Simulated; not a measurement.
All numbers below come from DFT PBE, scalar-relativistic, plane waves, PAW. Settings: cutoff 420 eV, Γ-centred meshes spaced at most about 0.3 Å⁻¹, and about 0.25 Å⁻¹ or finer for metals (2π included), Gaussian smearing. No spin polarisation.

These are static total energies at zero pressure.

Compare these two cells of Hf₄H₃, each relaxed at this level.

1.

Space group Cmmm (No. 65). a = 6.347 Å, b = 9.268 Å, c = 3.162 Å, α = 90.00°, β = 90.00°, γ = 90.00°
```
atom  site  symmetry       x       y       z
  Hf    4h       2mm  0.2546  0.0000  0.5000
  Hf    4i       m2m  0.5000  0.7521  0.0000
   H    4f     ..2/m  0.2500  0.7500  0.5000
   H    2a       mmm  0.0000  0.0000  0.0000
```

2.

Space group P-43m (No. 215). a = 4.643 Å, b = 4.643 Å, c = 4.643 Å, α = 90.00°, β = 90.00°, γ = 90.00°
| atom | site | symmetry | x | y | z |
| --- | --- | --- | --- | --- | --- |
| Hf | 4e | .3m | 0.7389 | 0.7389 | 0.7389 |
| H | 3d | -42.m | 0.0000 | 0.0000 | 0.5000 |

Question: Which form is favoured at zero pressure, and by what margin per atom?

Answer: Cell 2 is lower, by 66 meV/atom. Cell 1 has space group Cmmm (No. 65), 13.3 Å³/atom and no gap on its mesh; cell 2 has space group P-43m (No. 215), 14.3 Å³/atom and no gap. Counting H atoms around Hf (those within 1.25 times the shortest such distance or 1.15 times the sum of covalent radii, 1.27 where that leaves under three; a slash parts the counts of unlike sites), cell 1 has Hf 4/5 and cell 2 has Hf 3. The lower one is the more open, so pressure narrows the difference. In cell 1, Hf on a site of symmetry 2mm has 4 H at 2.26–2.32 Å and 12 Hf at 3.11–3.25 Å; around Hf on a site of symmetry m2m lie 5 H at 2.24–2.34 Å and 12 Hf at 3.16–3.25 Å; around H on a site of symmetry 2/m lie 6 Hf at 2.24–2.32 Å; 1 more site not described. In cell 2, Hf has 3 H at 2.04 Å and 9 Hf at 3.14–3.29 Å; around H lie 4 Hf at 2.04 Å. Both come from invented guesses. The lowest form computed isn't among them: it has space group P-42m (No. 111), 14.2 Å³/atom and lies 44 meV/atom below the best shown.

These runs have no spin–orbit coupling, which can matter for Hf. With hydrogen, zero-point motion can shift such differences by 10 meV/atom or more. Cells relaxed within their symmetry can be saddle points. Some candidate types were left out of the draw beforehand, so a known form may be missing.
